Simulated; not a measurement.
Polymorphs of SrHf

The calculation used DFT PBE, scalar-relativistic, plane waves, PAW. All cells share a 420 eV cutoff and Γ-centred k meshes spaced at most about 0.3 Å⁻¹ (about 0.25 or finer for metals, 2π included). No spin polarisation.

The zero of energy is the elements' standard structures at the same level; no fitted shifts are applied.

These are static total energies at zero pressure. Only the structures computed here compete, so a lower one can exist. These runs have no spin–orbit coupling, which can matter for Hf.

Invented guesses were relaxed alike, and ends that match in structure were merged. ΔE counts from the first row. Coordination counts all near atoms (those within 1.25 times the shortest distance at each site; a plus sign parts nearer from farther groups). The ends were matched against large subsets of the Crystallography Open Database and the Materials Project, so a missing match doesn't prove that a structure is unreported.

```csv
#,reached from,type and space group,atoms,Å³/atom,coordination,ΔE (meV/atom),gap on mesh (eV),in databases
1,CuPt (L1_1) type (R-3m),"CuPt (L1_1), R-3m (No. 166)",2,30.4,"Sr 12, Hf 12",0,0.00,no match
2,caesium chloride type (Pm-3m),"caesium chloride, Pm-3m (No. 221)",2,31.9,"Sr 8+6, Hf 8+6",265,0.00,no match
3,ordered superstructure of diamond,"zinc blende, F-43m (No. 216)",2,45.0,"Sr 4, Hf 4",1946,0.00,no match
```

The lowest: Space group R-3m (No. 166), trigonal, a = 3.404 Å, c = 18.174 Å. Sr is surrounded by 6 Sr at 3.40 Å and 6 Hf at 3.61 Å; Hf has 6 Hf at 3.40 Å and 6 Sr at 3.61 Å. Its energy over the elements is +0.75 eV/atom. It can't be a ground state, since the elements alone are lower. An observed structure of this formula, if there is one, may be missing.

```yaml
crystal:
  lattice:
    - [1.70185, 0.98256, 6.05786]
    - [-1.70185, 0.98256, 6.05786]
    - [0.00000, -1.96513, 6.05786]
  atoms:
    - { symbol: Sr, position: [0.00000, 0.00000, 0.00000] }
    - { symbol: Hf, position: [0.50000, 0.50000, 0.50000] }
```

The second: Space group Pm-3m (No. 221), cubic, a = 3.997 Å. Sr is surrounded by 8 Hf at 3.46 Å and 6 Sr at 4.00 Å; Hf is surrounded by 8 Sr at 3.46 Å and 6 Hf at 4.00 Å. Counting all near atoms, the first has Sr 12, Hf 12 and the second has Sr 8+6, Hf 8+6. Cells relaxed within their symmetry can be saddle points.

```
CELL_PARAMETERS angstrom
3.99675 0.00000 0.00000
0.00000 3.99675 0.00000
0.00000 0.00000 3.99675
ATOMIC_POSITIONS crystal
Sr 0.00000 0.00000 0.00000
Hf 0.50000 0.50000 0.50000
```

Some structure types and database cells were kept out of the candidates from the start, so a known form may be missing.
